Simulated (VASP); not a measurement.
# Cu: convergence, relaxation of the cell

Cu, P-1 (no. 2), 1 atom in the cell. PBE, relaxation of the cell; PAW potentials Cu (PBE set). VASP 6.6.1.

Wanted: cell lengths a, b, c within 0.2 %; volume within 0.4 %.

Cell lengths a, b, c: deviations are given in % of the longest one.

The series start from Relaxations run in a row: 2; Cutoff ENCUT (eV): 400; Force threshold EDIFFG (eV/Å): -0.01; Relaxation method: conjugate gradient, POTIM 0.5; Precision mode: Accurate. Each series keeps the choices made before it, and each single choice may use up half of a tolerance. Times cover all steps of a run.

## Relaxations run in a row

| Relaxations run in a row | Cell lengths a, b, c, largest deviation against the largest value | Volume (Å³/atom) | Time (s) |
|---|---|---|---|
| 1 | 0.042 % | 11.92 | 116 |
| 2 | 0 % | 11.93 | 114 |
| 3 (reference) | 0 % | 11.93 | 167 |

Chosen: 1, the loosest value from which every tighter one stays within half of the tolerance.

## Cutoff ENCUT (eV)

| Cutoff ENCUT (eV) | Cell lengths a, b, c, largest deviation against the largest value | Volume (Å³/atom) |
|---|---|---|
| 250 | 2.8 % | 11.05 |
| 300 | 0.22 % | 11.92 |
| 350 | 0.089 % | 11.97 |
| 400 | 0.2 % | 11.92 |
| 450 | refused | refused |
| 500 | 0.011 % | 11.99 |
| 550 | 0.017 % | 11.99 |
| 600 (reference) | 0 % | 11.99 |

Chosen: 500.

VASP's message at the runs that stop: VERY BAD NEWS! internal error in subroutineSGRCON:Found some non-integer element in rotation matrix 3.

## Force threshold EDIFFG (eV/Å)

| Force threshold EDIFFG (eV/Å) | Cell lengths a, b, c, largest deviation against the largest value | Volume (Å³/atom) |
|---|---|---|
| -0.05 | 0.56 % | 11.99 |
| -0.02 | 0.12 % | 12 |
| -0.01 | 0.14 % | 11.99 |
| -0.005 | 0.061 % | 11.99 |
| -0.002 (reference) | 0 % | 11.99 |

Chosen: -0.005.

## Relaxation method

| Relaxation method | Cell lengths a, b, c, largest deviation against the largest value | Volume (Å³/atom) | Time (s) |
|---|---|---|---|
| conjugate gradient, POTIM 0.5 | 0 % | 11.99 | 177 |
| conjugate gradient, POTIM 0.2 | 0.012 % | 11.99 | 137 |
| conjugate gradient, POTIM 1.0 | 0.019 % | 11.99 | 149 |
| quasi-Newton, POTIM 0.5 | refused | refused | 85 |
| quasi-Newton, POTIM 0.5, at least 5 electronic steps | refused | refused | 87 |
| velocity quench, POTIM 0.1 | 0.032 % | 11.99 | 188 |

Chosen: conjugate gradient, POTIM 0.2; it saves 40.4 s of 177.

VASP's message at the runs that stop: VERY BAD NEWS! internal error in subroutineSGRCON:Found some non-integer element in rotation matrix 3.

## Precision mode

| Precision mode | Cell lengths a, b, c, largest deviation against the largest value | Volume (Å³/atom) | Time (s) |
|---|---|---|---|
| Accurate | 0 % | 11.99 | 137 |
| Normal | refused | refused | 66 |
| High | 0.012 % | 11.99 | 127 |

Chosen: Accurate; no other choice that stays within half of the tolerance saves 30 % of the time.

VASP's message at the runs that stop: VERY BAD NEWS! internal error in subroutineSGRCON:Found some non-integer element in rotation matrix 3.

A joint check of all choices isn't shown.

## The input

INCAR.step1:
```
SYSTEM = Cu
PREC = Accurate ; ENCUT = 500
EDIFF = 1E-7 ; ISMEAR = 1
SIGMA = 0.1 ; LREAL = .FALSE.
LASPH = .TRUE. ; NELM = 100
ALGO = Normal ; LWAVE = .FALSE.
LCHARG = .FALSE. ; IBRION = 2
NSW = 60 ; ISIF = 3
EDIFFG = -0.005 ; POTIM = 0.2
KPAR = 8
```

INCAR.step2, as INCAR.step1 but for:
```
- IBRION = 2
- NSW = 60
- ISIF = 3
- EDIFFG = -0.005
- POTIM = 0.2
+ NSW = 0
+ ISIF = 2
```

KPOINTS:
```
k-points
0
Gamma
  13 13 13
```

POSCAR.step1:
```
Cu
1.0
   -0.0076080000      1.8743340000      1.8623750000
    1.8483090000      0.0060370000      1.8487290000
    1.8452680000      1.8576480000      0.0090780000
Cu
1
Direct
    0.0000000000      0.0000000000      0.0000000000
```

POSCAR.step2:
```
Cu
1.0
   -0.0003209735      1.8194417376      1.8163904710
    1.8138354778     -0.0000299629      1.8161113476
    1.8140454827      1.8192892247     -0.0002596664
Cu
1
Direct
    0.0000000000      0.0000000000      0.0000000000
```

Commands (each step's output is kept before the next begins):
```
cat potpaw_PBE.64/Cu/POTCAR > POTCAR
cp INCAR.step1 INCAR
cp POSCAR.step1 POSCAR
mpirun -np 8 vasp_std > vasp.out
cp CONTCAR POSCAR
cp INCAR.step2 INCAR
cp POSCAR.step2 POSCAR
mpirun -np 8 vasp_std > vasp.out
```

Limits: the start was distorted on purpose (volume up by 6 %, random strain), so the space group given is the start's and not the crystal's.

The chosen input took VASP 6.6.1 137 s on 8 cores (Intel Xeon Platinum 8488C (Sapphire Rapids)), a shared host.

## An input that fails: cell relaxed at a low cutoff (with PREC = Low)

It runs to its end, but against the unchanged starting input it is off by 4.6 % in the cell lengths a, b, c, 13 % in the volume.

Changes against the starting input:
```
(all steps)
- PREC = Accurate
- ENCUT = 400
+ PREC = Low
+ ENCUT = 250
(POSCAR.step3)
-    0.0001552254      1.8186710149      1.8123362724
-    1.8098823432      0.0000501412      1.8124522980
-    1.8098486517      1.8186716603      0.0000641207
+   -0.0008416584      1.7402842273      1.7321088738
+    1.7271339782      0.0025469625      1.7287173156
+    1.7262173011      1.7359233942      0.0034544634
-    0.0000000000      0.0000000000      0.0000000000
+    0.0000000000      0.0000000000      1.0000000000
```
